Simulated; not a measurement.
**EuN in the CsCl-type structure**

The computed numbers are results of PBE, scalar-relativistic (collinear spin) in a plane-wave PAW code at 420 eV, 12×12×12 k-mesh, Gaussian smearing of 0.05 eV; PAW files: the program's generated set soft_2.

```xyz
2
Lattice="3.0731 0.0000 0.0000 0.0000 3.0731 0.0000 0.0000 0.0000 3.0731" Properties=species:S:1:pos:R:3 pbc="T T T"
Eu    0.0000    0.0000    0.0000
N     1.5365    1.5365    1.5365
```

The start was a prototype's sites filled with these elements. The Crystallography Open Database lists the compound in space group Fm-3m (rock salt), so this is a trial structure.

Magnetic state: ferromagnetic, site spin moments Eu 6.36; N -0.54 μB.

The cell is relaxed to zero pressure at this level.

Path: Γ–X–M–Γ–R–X | R–M, with Γ = (0.000, 0.000, 0.000), X = (0.000, 0.500, 0.000), M = (0.500, 0.500, 0.000), R = (0.500, 0.500, 0.500) in reciprocal vectors of the calculation's cell.

Task: Is it a metal or an insulator, and if it has a gap, where are the band edges on this path?

Result: A metal: bands cross the Fermi level.

Bands as a text map, energy in eV from the Fermi level (dashes), each leg drawn with the same width, + spin up, o spin down, # both:
```
  2.86 |   o        oo o                             
  2.57 |         o    o   o#   #          o        oo
  2.29 |      ooo  +    ++               + o      +  
  2.00 |  #  o    + +                                
  1.71 |    o    +   +++  +o+ +                     +
  1.43 | # o         +++    o o           +        ++
  1.14 |+#o   +++   +      +#+             +         
  0.86 |o +  +     +    +  + o          +         +  
  0.57 |   ++            ++   +          +           
  0.29 |  +++     +            + +     +         +   
  0.00 |++---+---+--+++++---+++++-++--+---+----++--++
 -0.29 |###++++++++++###++++##+++++++++++++++++++++##
 -0.57 |+#+#+++++++##+++#####+#+++++++++##+++++++++++
 -0.86 |++++##++ ##++++++++#++#o        ++o+      o++
 -1.14 |  o   oo#+       o# + ++          +o      +  
 -1.43 |  +      o#o    #+     #+#     +  o          
 -1.71 |           +####   #    #      o +       # ##
 -2.00 |   #        #  #          +      o        #  
 -2.29 |                # #       o             ++   
 -2.57 |           #     #       #    + #       oo   
 -2.86 |    #                         o#o       +    
 -3.14 |          #               +    # #     +o    
 -3.43 |     #   +                o+  #        #     
 -3.71 |         o                 # ##   #   +      
 -4.00 |      ###                  o+#     #++o      
 -4.29 |                            o       oo       
 -4.57 |                                             
 -4.86 |                                             
        Γ      X      M      Γ      R      XR       M
```

Without a U the 4f levels of Eu lie too near the Fermi level, so their share of the states there, and what hangs on it, is overstated. For elements this heavy, spin–orbit coupling would shift levels and gaps; it isn't included here. The run wasn't fully tested for a lower electronic state. Site moments are of spin, integrated over atomic spheres. A displaced or strained copy of the relaxed cell lay 1.5 meV/atom lower, so the structure isn't a true minimum at this level, unless the mesh, which matters in a metal, makes it so. For an f⁶ shell, the formal count of Eu here, Hund's rules give L = S = 3 and J = 0, a non-magnetic ion. Spin-polarised DFT, with or without U, favours a large spin moment instead, a known failure, so moments and magnetic energies here aren't predictions.

Run times: 4 timed runs behind this (inputs of 2 atoms) took 17 to 26 s of wall time each, on 2 threads of Arm Neoverse V1. Launch command: `dft run input.yaml --threads 2 --pin off --max-ram 2662MiB --backend cpu --events-out ev --progress --plain --runs-dir out`. The hosts were shared with other jobs. The program was a development build.
